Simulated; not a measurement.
Relaxation: EuCl2

Run with:

```bash
dft run input.yaml --threads 1 --pin off --max-ram 2560MiB --backend cpu --events-out ev --progress --plain --runs-dir out
```

The input file (plane waves):

```yaml
crystal:
  lattice:
    - [3.49653766, 3.49653766, 0.0]
    - [-3.49653766, 3.49653766, 0.0]
    - [0.0, 0.0, 6.99307532]
  atoms:
    - { symbol: Eu, position: [0.0, 0.0, 0.0], spin: 6.9 }
    - { symbol: Eu, position: [0.5, 0.5, 0.5], spin: 6.9 }
    - { symbol: Cl, position: [0.5, 0.0, 0.25] }
    - { symbol: Cl, position: [0.0, 0.5, 0.75] }
    - { symbol: Cl, position: [0.5, 0.0, 0.75] }
    - { symbol: Cl, position: [0.0, 0.5, 0.25] }
kpoints:
  mp_grid: { grid: [4, 4, 3], shift: [0, 0, 0] }
magnetization:
  spin_polarized: true
scf:
  occupations: { method: fermi_dirac }
  max_iter: 60
hamiltonian:
  pseudopotentials: { kind: paw }
  xc: lda
  hubbard:
    projectors: all-electron-ortho-atomic
    sites: [{ species: Eu, l: f, u_eff: 6.42 }]
basis:
  ecutwfc: 420
output:
  forces: true
  stress: true
  eigenvalues: true
relax:
  max_steps: 2
  cell: {}
```

Origin of the cell: a known structure type with other elements, at an estimated volume, so it need not be a known compound.

The smearing width isn't typed, so it takes its default of 0.1 eV.

Output (shortened):

```
The last accepted step is kept in <dir> (removed where the run ends without a failure and the disk answers)
Eu: projections on atomic orbitals take those of the free atom [Kr 4d10] 4f7 5s2 5p6 5d0 6s2, of charge +0.00 (hamiltonian.pseudopotentials.projection_atoms); the dataset's partial waves leav […]
Cl: projections on atomic orbitals take those of the free atom [Ne] 3s2 3p5, of charge +0.00 (hamiltonian.pseudopotentials.projection_atoms); the dataset's partial waves leave at most 2.1e-7 […]
Pseudopotentials: kind: paw
Pseudopotential: Eu, paw, valence charge 17, recommended cutoff 420 eV (normal), Eu.paw
Pseudopotential: Cl, paw, valence charge 7, recommended cutoff 420 eV (normal), Cl.paw
Functional definition: SPW92
  exchange = slater_x
  correlation = pw_c
Crystal: 6 atoms, lattice volume = 170.992 Å³
Basis set: ecut = 420 eV, 3347 PW (Γ)
Bands: 46, of which v1, the nominal top of the filled ones, is band 31 counted from 1 (30 counted from 0)
Symmetry: 32 space group operations
Space group: Fm-3m (ITA 225), of the structure as read, at distance tolerance 5.6e-5 Å
[… 9 lines left out …]
Initial density: superposition of atomic densities (chi_scale 0.1, normalization cell)
Starting moments: Σ|m| = 13.8 μB on 2 of 6 sites
Functional: x = slater, c = lda
SCF iter   1: F=—  HF=-21318.823893 eV  Δρ=2.29e-1  dr2=6.30e0  dr2_m=6.16e1  M=14.000 μB ∫|m|=14.459 μB
SCF iter   2: F=—  HF=-21303.752740 eV  Δρ=4.00e-2  dr2=1.54e0  dr2_m=1.09e0  M=14.000 μB ∫|m|=14.296 μB  defer=105
SCF iter   3: F=—  HF=-21310.284377 eV  Δρ=8.54e-3  dr2=2.92e-1  dr2_m=1.89e-2  M=14.000 μB ∫|m|=14.234 μB  defer=98
SCF iter   4: F=—  HF=-21315.000793 eV  Δρ=5.19e-3  dr2=4.30e-2  dr2_m=1.69e-2  M=14.000 μB ∫|m|=14.215 μB  defer=99
[… 4 lines left out …]
SCF iter   9: F=—  HF=-21321.568867 eV  Δρ=1.68e-4  dr2=3.85e-5  dr2_m=1.94e-5  M=14.000 μB ∫|m|=14.177 μB  defer=94
SCF iter  10: F=—  HF=-21321.568890 eV  Δρ=2.25e-5  dr2=5.38e-6  dr2_m=8.81e-8  M=14.000 μB ∫|m|=14.178 μB  defer=94
SCF iter  11: F=—  HF=-21321.568896 eV  Δρ=5.09e-6  dr2=2.18e-7  dr2_m=1.20e-9  M=14.000 μB ∫|m|=14.178 μB  defer=94
SCF iter  12: F=-21321.568896 eV  HF=-21321.568896 eV  Δρ=2.36e-6  dr2=3.09e-8  dr2_m=2.56e-9  M=14.000 μB ∫|m|=14.178 μB
relax step   1: F+E_penalty+E_count = -21321.568896 eV  Δ(F+E_penalty+E_count) = +0.000e0 eV  max|allowed force component| = 1.446e-18 eV/Å  Δτ_max = 0.0000 Å  P = -3.775 GPa  Ω = 170.992 Å³ […]
relax step   2: F+E_penalty+E_count = -21321.787175 eV  Δ(F+E_penalty+E_count) = -2.183e-1 eV  max|allowed force component| = 9.252e-18 eV/Å  Δτ_max = 0.0000 Å  P = +0.462 GPa  Ω = 153.010 Å³ […]
Error: variable-cell relaxation did not converge after 2 steps: max|allowed force component| = 9.25e-18 eV/Å (threshold 1.0e-2), largest principal stress residual = 4.64e-1 GPa on the free part of the cell (threshold 5.0e-2). […]
the search or the solves at the SCF's close seem to have found levels that the self-consistency loop had missed (the run counts 2). By its estimate they hold under 1e-12 electrons; where the […]
SCF 2 converged in 13 iterations: F = -21321.787175 eV  dr2 = 3.35e-16
Step failed. What follows is not a result of the run: it is the report of the last solve that finished, which converged after 13 SCF iterations.
Magnetization: 14.0000 μB (38.0000 up, 24.0000 down)
Absolute magnetization: 14.1711 μB (∫|ρ↑−ρ↓|, with the PAW one-centre terms)
Spin contamination: 0.0119 ħ² per cell (⟨S²⟩ above its minimum at these occupations)
Per-site moments (μB) at R_I (Å): [(6.864068, 1.203670), (6.864068, 1.203670), (-0.014871, 1.203670), (-0.014871, 1.203670), (-0.014871, 1.203670), (-0.014871, 1.203670)]
[… 28 lines left out …]
  atom   4  Cl    -0.000000     0.000000     0.000000
  atom   5  Cl     0.000000    -0.000000    -0.000000
  atom   6  Cl     0.000000    -0.000000    -0.000000
  max |Σ_I F_I| component: 9.54e-18 eV/Å
--- Stress (GPa, compression-positive) ---
        0.395579      -0.000000      -0.000000
       -0.000000       0.395579       0.000000
       -0.000000       0.000000       0.399041
  P = ⅓ Tr σ = 0.3967 GPa (3.967 kbar)
End of that report.
this run last wrote the structure of step 2 to <dir>
```

**Question.** What is wrong with this input?

**Answer.** It holds too few relaxation steps: `relax.max_steps` typed as 2. No converged result was reached.

It ran for 76 s on 1 thread of Arm Neoverse N1 (shared host), peak memory 0.53 GiB, from the program's own first density.
